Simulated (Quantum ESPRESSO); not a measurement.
Crystal: HfGe.

```
Hf Ge
1.0
     3.59577    0.00000    0.00000
     0.00000    3.59577    0.00000
     0.00000    0.00000    3.59577
Hf Ge
1 1
Direct
  0.00000 0.00000 0.00000
  0.50000 0.50000 0.50000
```

The cell was built by a generator and needn't be a form met in nature.

- Program: Quantum ESPRESSO 7.5
- Task: phonons
- Functional: PBE
- Potentials or basis: GBRV 1.5 PBE
- Cutoff: 612 eV
- Density cutoff: 4898 eV
- k mesh: 5 × 5 × 5
- Occupations: cold, width 0.2 eV
- Spin: no spin polarisation
- Mixing beta: 0.5
- Most SCF iterations: 120
- SCF threshold: 4e-10 Ry

The cell and the atoms were relaxed first, to 18.87 Å³/atom (a = 3.355 Å, b = 3.355 Å, c = 3.355 Å, α = 90.00°, β = 90.00°, γ = 90.00°), and the response was taken there.

Problem. What is the highest optical frequency at the zone centre?

Solution. 135 cm⁻¹, a mode of symmetry T1u (IR).

Optical modes at Γ, degenerate ones joined:
| cm⁻¹ | components | symmetry | active in |
| --- | --- | --- | --- |
| 135 | 3 | T1u | IR |

Caveat: the k mesh is coarse; the mesh is thin for the phonons of a metal; the volume moved by over 15 % at a fixed basis, so the end points are rough.

The PBE phonon run behind this needed 3.3 min of wall time on one thread of Arm Neoverse V1. The host was shared with other jobs.
